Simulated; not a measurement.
BeBr2 in the CdI2-type structure (r2SCAN+rVV10 geometry), in the program:

Space group P-3m1 (No. 164). a = 3.485 Å, b = 3.485 Å, c = 6.100 Å, α = 90.00°, β = 90.00°, γ = 120.00°

| atom | site | symmetry | x | y | z |
| --- | --- | --- | --- | --- | --- |
| Be | 1a | -3m. | 0.0000 | 0.0000 | 0.0000 |
| Br | 2d | 3m. | 0.3333 | 0.6667 | 0.2240 |

G0W0@PBE with 351 empty bands, a screening cutoff of 180 eV and a 6×6×4 mesh (PAW, contour deformation) gives 6.044 eV over the mesh points, from a PBE gap of 4.264 eV; it sums over 359 bands with 337 plane waves in the screening and a wave cutoff of 420 eV. The G0W0 figures hold for the stated bands, cutoff and mesh and aren't extrapolated. (Calculated; spin-unpolarised; the phase may be known or hypothetical.)

Question: Estimate the gap with empty bands 145, screening cutoff 100 eV.

Answer: 5.879 eV (-0.165 eV), from a Kohn-Sham gap of 4.264 eV.

Question: Estimate the gap with starting point HSE06.

Answer: 6.506 eV (+0.462 eV), from a Kohn-Sham gap of 5.357 eV.

Question: Estimate the gap with potentials of the kind norm-conserving.

Answer: 5.976 eV (-0.068 eV), from a Kohn-Sham gap of 4.273 eV.

Question: Estimate the gap with starting point PBE0.

Answer: 6.704 eV (+0.660 eV), from a Kohn-Sham gap of 6.081 eV.

Spin-orbit coupling is left out.

Run times: 5 timed runs behind this (inputs of 3 atoms) took 35 s to 2.5 min of wall time each (median 47 s), on one NVIDIA H100 GPU, with 2 threads of AMD EPYC 7R13 (Zen 3). The hosts were shared, and the program was a development build.
